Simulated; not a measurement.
# LuH2 (fluorite): exact exchange against the cheap answer (a further series), part 2 of 3

How far do hybrid functionals move LuH2 (fluorite) from its cheap description, and at what price?

DFT at several levels, plane waves, PAW.

### Step 3. HSE06 form (fraction 0.15)

Contents of input.yaml:

```yaml
crystal:
  lattice:
    - [0.0, 2.5165015071, 2.5165015071]
    - [2.5165015071, 0.0, 2.5165015071]
    - [2.5165015071, 2.5165015071, 0.0]
  atoms:
    - { symbol: Lu, position: [0.0, 0.0, 0.0] }
    - { symbol: H, position: [0.25, 0.25, 0.25] }
    - { symbol: H, position: [0.75, 0.75, 0.75] }
basis:
  ecutwfc: 420
  ecutrho_ratio: 4
kpoints:
  mp_grid: { grid: [6, 6, 6] }
hamiltonian:
  xc: { preset: hse06, exx: { coeff: 0.15, omega: 0.20787 } }
scf:
  occupations: { method: gaussian, width: 0.05 }
  n_extra_bands: 10
output:
  forces: true
  stress: true
  eigenvalues: true
  populations: true
  hubbard: { sites: [{ species: Lu, l: f }] }
  dos: { projected: true, de: 0.02 }
```

Started as:

```
$ dft run input.yaml --threads 4 --pin off --max-ram 6144MiB --backend cpu --events-out ev --progress --plain --runs-dir out
```

What it wrote:

```text
Warning: output.stress: scf.convergence.dr2_threshold = 1e-7 eV (the SCF's general default) is looser than the 3e-10 eV advised for a printed stress (1e-10 eV for each atom of the cell: 3). What an SCF threshold leaves in a stress goes as its square root, and in the free energy as the threshold itself, and one threshold admits the most on a small cell: of the crystals measured, under no hybrid functional and no lock of the moments, on runs that ended without the residual-converged pass, on stresses that held no estimate of that error, the worst erred by over 100 MPa in a component at 1e-7 eV an atom and by under 5 at 1e-10. Set scf.convergence.dr2_threshold to 3e-10 eV or tighter. The threshold is an SCF's pass mark: one that does not reach it within its budget of iterations ends unconverged, or closes short of it on a stop that the run arms, and scf.convergence.dr2_threshold's page says what that costs each kind of run
Warning: output.stress: scf.exx.energy_threshold = 1e-6 eV is looser than the 3e-8 eV advised for a stress under a hybrid functional (1e-8 eV for each atom of the cell: 3). Every SCF of the exchange loop can meet its threshold on dr2 while the loop round them stops early: no threshold on dr2 bounds what that leaves in the stress. Set scf.exx.energy_threshold to 3e-8 eV or tighter. The threshold is the loop's pass mark: a loop that does not reach it within its budget of cycles ends unconverged, and scf.exx.energy_threshold's page has the law
Warning: RAYON_NUM_THREADS=4 ignored (pool sized by the plan → 4); use --threads N
Lu: projections on atomic orbitals take those of the free atom [Kr 4d10] 4f14 5s2 5p6 5d1 6s2, of charge +0.00 (hamiltonian.pseudopotentials.projection_atoms); the dataset's partial waves leave at most 5.1e-5 of an orbital's norm unspanned inside its sphere
scf.n_extra_bands = 10 over 14 filled bands (N_el = 27.0): the run solves 24 bands
Engine: dft, aarch64-unknown-linux-gnu
Pseudopotentials: kind: paw
Pseudopotential: Lu, paw, valence charge 25, recommended cutoff 420 eV (normal), Lu.paw
Pseudopotential: H, paw, valence charge 1, recommended cutoff 420 eV (normal), H.paw
Functional definition: unnamed
  parameter a_1 = 0.15
  parameter omega_1 = 0.20787/angstrom
  exchange = pbe_x + (-a_1)*pbe_x_sr(omega_1) + a_1*exact_x_sr(omega_1)
  correlation = pbe_c
Crystal: 3 atoms, lattice volume = 31.873 Å³
Basis set: ecut = 420 eV, 609 PW (Γ), exchange–correlation on 48×48×48 points (8 copies of the dense FFT grid, shifted against one another)
Bands: 24, of which v1, the nominal top of the filled ones, is band 14 counted from 1 (13 counted from 0)
Symmetry: 48 space group operations
Space group: Fm-3m (ITA 225), of the structure as read, at distance tolerance 3.2e-5 Å
k-points: 16 of 216
Non-local potential: Lu, projectors of the file, l = 0: 3, l = 1: 2, l = 2: 2, l = 3: 3
Non-local potential: H, projectors of the file, l = 0: 2, l = 1: 1
PAW form: soft (Blöchl's): semilocal exchange-correlation on the pseudo side does not see the compensation charge
PAW frozen core: Lu, regenerated for the run's functional, and the local potential with it (the file was generated under x = pbe(κ = 0.804, μ = 0.2195149727645171), c = pbe(β = 0.06672455060314922))
PAW one-centre angular grid: Lu, 590 points (default); XC on 96 Gauss nodes
PAW one-centre angular grid: H, 110 points (default); XC on 64 Gauss nodes
Initial density: superposition of atomic densities (neutral atoms: chi_scale 0, normalization atom), corrected by the library's trained network
Initial wavefunctions: pseudopotential atomic-orbital guess
Functional: x = pbe(κ = 0.804, μ = 0.2195149727645171), c = pbe(β = 0.06672455060314922), warm-up for x = pbe(κ = 0.804, μ = 0.2195149727645171) + 0.15 (exact − pbe) at short range (hse, ω = 0.20787 Å⁻¹), c = pbe(β = 0.06672455060314922)
SCF iter   1: F=—  HF=-14766.140864 eV  |F-HF|=—  |Δ(HF+E_count)|=         —  Δρ=1.36e-3  dr2=3.45e-4  ethr=1.77e-3  ⟨swp⟩=10.1  Hψ=1736  notcnv=0
preconditioner: auto → none  [insulator: Δε(μ)=0.475 eV  Ē_g=19.443 eV  σ=0.050 eV  W_gap=0.88  n_scr=14 (ndim 8)  ℏωp=32.9 eV  f_vac=0.000  D(μ)=1.29/eV (n_scr^D=14)]
SCF iter   2: F=—  HF=-14766.141055 eV  |F-HF|=—  |Δ(HF+E_count)|=   1.92e-4  Δρ=8.45e-4  dr2=1.83e-4  ethr=1.28e-6  ⟨swp⟩=4.3  Hψ=1128  notcnv=0  defer=4
iter 3 solved again at ethr=4.44e-8 eV; its pass at ethr=6.77e-7 eV (dr2=1.20e-5 eV) is discarded
SCF iter   3: F=—  HF=-14766.140858 eV  |F-HF|=—  |Δ(HF+E_count)|=   1.97e-4  Δρ=2.88e-4  dr2=1.20e-5  ethr=4.44e-8  ⟨swp⟩=2.0  Hψ=1526  notcnv=0
SCF iter   4: F=—  HF=-14766.140911 eV  |F-HF|=—  |Δ(HF+E_count)|=   5.31e-5  Δρ=2.82e-5  dr2=9.75e-8  ethr=4.44e-8  ⟨swp⟩=2.0  Hψ=1281  notcnv=0
SCF iter   5: F=—  HF=-14766.140912 eV  |F-HF|=—  |Δ(HF+E_count)|=   4.87e-7  Δρ=4.75e-6  dr2=2.50e-9  ethr=3.61e-10  ⟨swp⟩=4.0  Hψ=850  notcnv=0
SCF iter   6: F=-14766.140912 eV  HF=-14766.140912 eV  |F-HF|=1.82e-11  |Δ(HF+E_count)|=   4.30e-9  Δρ=1.44e-6  dr2=1.65e-10  ethr=9.24e-12  ⟨swp⟩=4.0  Hψ=898  notcnv=0
SCF 1 converged in 6 iterations: F = -14766.140912 eV  dr2 = 1.65e-10
Initial density: handed on by an earlier stage of this run
Initial wavefunctions: those handed on with the density
Functional: x = pbe(κ = 0.804, μ = 0.2195149727645171) + 0.15 (exact − pbe) at short range (hse, ω = 0.20787 Å⁻¹), c = pbe(β = 0.06672455060314922)
Exchange kernel: α = 0.1500, screened, ω = 0.2079 Å⁻¹, Wigner–Seitz truncation, v(0) = 1045.5387 eV·Å³, q-mesh 6×6×6, nearest image of the exchange supercell L = 21.35 Å, pair-density grid 15×15×15, without the augmentation charges, whose exchange is taken in its separable form by FFT convolution over the k-point mesh (sized by the pseudopotential files, 20×20×20 at the most), smooth part of the exact exchange by density-matrix convolution
Frozen-core exchange: fock
iter 1 solved again at ethr=2.12e-5 eV; its pass at ethr=1.00e-1 eV (dr2=5.73e-3 eV) is discarded
SCF iter   1: F=—  HF=-14766.149130 eV  |F-HF|=—  |Δ(HF+E_count)|=         —  Δρ=9.09e-3  dr2=1.60e-2  ethr=2.12e-5  ⟨swp⟩=4.3  Hψ=1927  notcnv=0
eigensolver tolerance schedule calibrated: the retry pair's looser diagonalisation under-reported the residual by θ = 0.61 (0.16/decade); ethr = c·dr2/N_el runs at the constant in force after the calibration composes with the one it found (an armed cap, an earlier calibration), c = 3.7e-2
preconditioner: auto → none  [insulator: Δε(μ)=0.546 eV  Ē_g=21.552 eV  σ=0.050 eV  W_gap=0.88  n_scr=14 (ndim 8)  ℏωp=32.9 eV  f_vac=0.000  D(μ)=1.29/eV (n_scr^D=14)]
SCF iter   2: F=—  HF=-14766.130971 eV  |F-HF|=—  |Δ(HF+E_count)|=   1.82e-2  Δρ=7.05e-3  dr2=1.39e-2  ethr=1.98e-5  ⟨swp⟩=4.0  Hψ=1194  notcnv=0
SCF iter   3: F=—  HF=-14766.116544 eV  |F-HF|=—  |Δ(HF+E_count)|=   1.44e-2  Δρ=9.02e-4  dr2=2.61e-4  ethr=1.70e-5  ⟨swp⟩=4.0  Hψ=1089  notcnv=0
SCF iter   4: F=—  HF=-14766.118609 eV  |F-HF|=—  |Δ(HF+E_count)|=   2.07e-3  Δρ=4.12e-4  dr2=2.93e-5  ethr=1.89e-7  ⟨swp⟩=4.1  Hψ=932  notcnv=0
SCF iter   5: F=—  HF=-14766.118567 eV  |F-HF|=—  |Δ(HF+E_count)|=   4.27e-5  Δρ=7.72e-5  dr2=2.18e-6  ethr=3.79e-8  ⟨swp⟩=4.0  Hψ=950  notcnv=0
SCF iter   6: F=-14766.118566 eV  HF=-14766.118567 eV  |F-HF|=4.46e-7  |Δ(HF+E_count)|=   2.50e-7  Δρ=1.05e-5  dr2=2.27e-7  ethr=8.71e-10  ⟨swp⟩=3.4  Hψ=955  notcnv=0
SCF 2 stopped early in 6 iterations: F = -14766.118566 eV  dr2 = 2.27e-7
hybrid outer 1: dexx = +1.945e-3 eV, tail = 4.99e-5 eV
Exchange kernel: α = 0.1500, screened, ω = 0.2079 Å⁻¹, Wigner–Seitz truncation, v(0) = 1045.5387 eV·Å³, q-mesh 6×6×6, nearest image of the exchange supercell L = 21.35 Å, pair-density grid 15×15×15, without the augmentation charges, whose exchange is taken in its separable form by FFT convolution over the k-point mesh (sized by the pseudopotential files, 20×20×20 at the most), smooth part of the exact exchange by density-matrix convolution
Frozen-core exchange: fock
SCF iter   1: F=—  HF=-14766.118425 eV  |F-HF|=—  |Δ(HF+E_count)|=         —  Δρ=1.86e-5  dr2=5.88e-8  ethr=9.24e-7  ⟨swp⟩=2.6  Hψ=777  notcnv=0
preconditioner: auto → none  [insulator: Δε(μ)=0.548 eV  Ē_g=21.233 eV  σ=0.050 eV  W_gap=0.88  n_scr=14 (ndim 8)  ℏωp=32.9 eV  f_vac=0.000  D(μ)=1.29/eV (n_scr^D=14)]
SCF iter   2: F=—  HF=-14766.118425 eV  |F-HF|=—  |Δ(HF+E_count)|=   2.11e-7  Δρ=1.19e-5  dr2=1.59e-8  ethr=2.05e-10  ⟨swp⟩=4.2  Hψ=1172  notcnv=0
SCF iter   3: F=-14766.118425 eV  HF=-14766.118425 eV  |F-HF|=4.29e-10  |Δ(HF+E_count)|=   3.42e-9  Δρ=4.47e-6  dr2=5.78e-9  ethr=4.65e-11  ⟨swp⟩=3.1  Hψ=787  notcnv=0
SCF 3 converged in 3 iterations: F = -14766.118425 eV  dr2 = 5.78e-9
  Residual-converged pass: ⟨swp⟩=3.1  Hψ=644  notcnv=0  max |occ|·‖R‖ = 2.4e-6 eV (tolerance 2.4e-6 eV)  dr2=5.81e-9  dr2_onsite=2.98e-9  max |Δocc| = 2.0e-26
hybrid outer 2: dexx = +4.574e-8 eV, tail = 2.14e-8 eV, Δε = 2.36e-3 eV (about 1.62e-4 eV left of the loop's levels)
hybrid SCF converged: 2 outer / 9 inner (+6 warm-up), last move |dexx| = 4.57e-8 eV, tail = 2.14e-8 eV
Stability not checked: this state was not tested for a lower state beside it, because the functional holds exact exchange (a hybrid, or Hartree-Fock), whose exchange loop this test does not read (fock_operator; see scf.lower_state_search)
Free energy (F): -14766.118425 eV
Frozen-core exchange: fock
Harris-Foulkes:  -14766.118425 eV  (|F-HF|=4.29e-10)
Internal energy: -14766.116807 eV  (E = F + TS)
E sigma→0 (E₀):  -14766.117616 eV
Entropy (-TS):   -0.001617 eV (-0.539 meV/atom)
Fermi energy:    13.615218 eV
--- Per-component energies (eV) ---
  E_band       = -42.692755
  E_kinetic    = 446.186731
  E_local      = -6799.793969  (includes V_loc(G=0)·N_el)
  E_nonlocal   = 571.045459
  E_hartree    = 2851.612048
  E_xc         = -208.611091
  E_vxc        = -247.906127  (∫ρ·V_xc dr)
  E_exx        = -65.962055  (= α·E_x^exact, valence–valence)
  E_paw        = -7331.442834  (= ΣΔE_a)
  E_vpaw       = 416.482396  (= ΣTr[D̂ρ^β])
  E_aug_tail   = -0.002347  (compensation charges beyond the density's cutoff)
  E_ewald      = -4230.170966
  E_core_change = 1.022217  (= ΣΔE_core)
  E_smearing   = -0.001617  (= −TS)
  E_closure    = 0.000000  (closes the sum)
  Σ components = -14766.118425   (vs F -14766.118425, Δ=-1.82e-12)
--- Forces (eV/Å), atoms counted from 1 ---
  atom   1  Lu     0.00000000    -0.00000000    -0.00000000
  atom   2  H      0.00000000    -0.00000000    -0.00000000
  atom   3  H      0.00000000    -0.00000000    -0.00000000
  max |Σ_I F_I| component: 3.61e-19 eV/Å
--- Stress (GPa, compression-positive) ---
       -0.546512      -0.000000      -0.000000
       -0.000000      -0.546512       0.000000
        0.000000      -0.000000      -0.546512
  P = ⅓ Tr σ = -0.5465 GPa (-5.465 kbar)
--- Band table (eV; the first three rows and the last of 16) ---
  k-point 0: bands = ["-44.7647", "-14.4968", "-14.4968", "-14.4968", "3.1694", "6.3668", "6.6123", "6.6123", "6.6123", "6.6824", "6.6824", "6.6824", "12.3254", "15.0448", "15.0448", "15.0448", "18.0193", "18.0193", "23.6260", "26.0150", "26.0150", "26.0150", "34.1830", "34.1830"]
  k-point 1: bands = ["-44.7585", "-14.6231", "-14.5110", "-14.5110", "3.8243", "6.3841", "6.6115", "6.6219", "6.6219", "6.6651", "6.6651", "6.6830", "10.5852", "15.3471", "15.3471", "17.4039", "17.6960", "17.6960", "21.9191", "26.6016", "27.4859", "27.4859", "31.2318", "31.3279"]
  k-point 2: bands = ["-44.7460", "-14.8660", "-14.5392", "-14.5392", "5.2717", "6.4296", "6.6236", "6.6236", "6.6284", "6.6522", "6.6522", "6.6843", "9.0304", "15.3267", "15.3267", "18.3940", "18.3940", "18.6472", "22.3671", "22.9680", "27.1929", "27.1929", "30.9002", "30.9002"]
  k-point 15: bands = ["-44.7317", "-14.8911", "-14.7312", "-14.6552", "6.5294", "6.5927", "6.6192", "6.6195", "6.6242", "6.6398", "6.6479", "7.7131", "8.2797", "11.6819", "16.1678", "19.9096", "20.1098", "20.2826", "20.4273", "24.1422", "25.3830", "27.6875", "29.2177", "33.2035"]
--- Löwdin populations: 3 sites ---
  site symbol       q [e]
     0     Lu     24.6200
     1      H      1.1751
     2      H      1.1751
  spilling = 0.001105 (of n_electrons = 27.000000)
--- Occupation matrices: 1 shell (Löwdin-built; ε = 2.00e-2, provisional) ---
  Lu0 f_4F: site group Oh (m-3m)
  Lu0 f_4F -      Tr n = 6.9967  λ = 0.999 1.000 1.000 1.000 1.000 1.000 1.000  [7× z3 0.14 (T1u 0.43) T1u(0.43)]
  Tr n, λ and their labels are of the run-group-symmetrised matrices; stabiliser: 96 of 96 elements of G0×{1,Θ} (closed), max defect 5.5e-15 at τ = 4.2e-3
```

Wall time 17 s (4 threads of Arm Neoverse N1, shared host); peak memory 1 GiB.

This gives: volume 10.624 Å³/atom, pressure -0.55 GPa, metallic.

Counts of states by energy window, in eV from the Fermi level:

| from | to | total | Lu 5d | H 1s | Lu 4f | Lu 6s |
| --- | --- | --- | --- | --- | --- | --- |
| -7 | -6 | 12.04 | 0.31 | 0.38 | 11.27 | 0.06 |
| -6 | -5 | 1.44 | 0.46 | 0.81 | 0.10 | 0.01 |
| -5 | -4 | 0.54 | 0.19 | 0.30 | 0.03 | 0.01 |
| -4 | -3 | 0.13 | 0.05 | 0.08 | 0.01 | 0.00 |
| -3 | -2 | 0.06 | 0.04 | 0.02 | 0.00 | 0.00 |
| -2 | -1 | 0.47 | 0.43 | 0.02 | 0.00 | 0.01 |
| -1 | 0 | 0.59 | 0.55 | 0.01 | 0.00 | 0.01 |
| 0 | 1 | 0.53 | 0.49 | 0.01 | 0.00 | 0.01 |
| 1 | 2 | 0.56 | 0.54 | 0.00 | 0.00 | 0.01 |
| 2 | 3 | 1.44 | 1.28 | 0.02 | 0.00 | 0.08 |
| 3 | 4 | 0.88 | 0.74 | 0.04 | 0.00 | 0.03 |
| 4 | 5 | 1.56 | 1.04 | 0.08 | 0.00 | 0.24 |
| 5 | 6 | 1.18 | 0.88 | 0.06 | 0.00 | 0.15 |

Below -7 eV the file holds 3.8 more states, down to its end at -10 eV.

The projection uses the shells of the potentials' files: it has no valence p orbitals on Lu, so such weight is missing from the shares.

(Part 2 of 3 ends here.)
